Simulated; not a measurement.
Computed with DFT PBE, scalar-relativistic, plane waves, PAW. Settings: cutoff 420 eV, Γ-centred meshes spaced at most about 0.3 Å⁻¹, and about 0.25 Å⁻¹ or finer for metals (2π included), Gaussian smearing. No spin polarisation.

These are static total energies at zero pressure.

Two forms of Ge6MoW2 were relaxed alike.

A.

```cif
data_structure
_symmetry_space_group_name_H-M 'Fmmm'
_symmetry_Int_Tables_number 69
_cell_length_a 4.7243
_cell_length_b 8.2884
_cell_length_c 14.1757
_cell_angle_alpha 90.000
_cell_angle_beta 90.000
_cell_angle_gamma 90.000
_cell_volume 555.08
loop_
_atom_site_label
_atom_site_type_symbol
_atom_site_symmetry_multiplicity
_atom_site_Wyckoff_symbol
_atom_site_fract_x
_atom_site_fract_y
_atom_site_fract_z
_atom_site_occupancy
Ge1 Ge 16 m 0.50000 0.83774 0.66648 1
Ge2 Ge 8 h 0.50000 0.83779 0.00000 1
Mo1 Mo 4 a 0.00000 0.00000 0.00000 1
W1 W 8 i 0.00000 0.00000 0.66635 1
```

B.

```cif
data_structure
_symmetry_space_group_name_H-M 'I4/mmm'
_symmetry_Int_Tables_number 139
_cell_length_a 3.3411
_cell_length_b 3.3411
_cell_length_c 24.8639
_cell_angle_alpha 90.000
_cell_angle_beta 90.000
_cell_angle_gamma 90.000
_cell_volume 277.55
loop_
_atom_site_label
_atom_site_type_symbol
_atom_site_symmetry_multiplicity
_atom_site_Wyckoff_symbol
_atom_site_fract_x
_atom_site_fract_y
_atom_site_fract_z
_atom_site_occupancy
Ge1 Ge 4 e 0.50000 0.50000 0.27923 1
Ge2 Ge 4 e 0.00000 0.00000 0.44620 1
Ge3 Ge 4 e 0.00000 0.00000 0.11235 1
Mo1 Mo 2 a 0.00000 0.00000 0.00000 1
W1 W 4 e 0.50000 0.50000 0.16677 1
```

Problem. Which arrangement of the elements on these sites is preferred, and by what margin?

Solution. They are level within the accuracy (under 1 meV/atom apart). The two share one framework of sites and differ in which element sits where. A has space group Fmmm (No. 69), 15.4 Å³/atom and no gap on its mesh; B has space group I4/mmm (No. 139), 15.4 Å³/atom and no gap. Counting Ge atoms around Mo and W (those within 1.25 times the shortest such distance or 1.15 times the sum of covalent radii), A and B both have Mo 10, W 10. In A, Ge on a site of symmetry m has 5 Ge at 2.69–2.78 Å, 1 Mo at 2.72 Å, 4 W at 2.72–2.80 Å and 4 Ge at 3.34 Å; around Mo lie 10 Ge at 2.72–2.80 Å and 4 W at 3.34 Å; around W lie 10 Ge at 2.71–2.80 Å, 2 Mo at 3.34 Å and 2 W at 3.35 Å; 1 more site not described. In B, around Ge on its first site lie 5 Ge at 2.70–2.77 Å, 5 W at 2.72–2.80 Å and 4 Ge at 3.34 Å; Mo is surrounded by 10 Ge at 2.71–2.79 Å and 4 Mo at 3.34 Å; W is surrounded by 10 Ge at 2.72–2.81 Å and 4 W at 3.34 Å; 2 more sites not described. Both come from invented guesses. Shaken at random and relaxed again, A came back. Shaken at random and relaxed again, B came back.

For metals, differences of a few meV/atom aren't resolved. Spin–orbit coupling, which can matter for W, is left out.
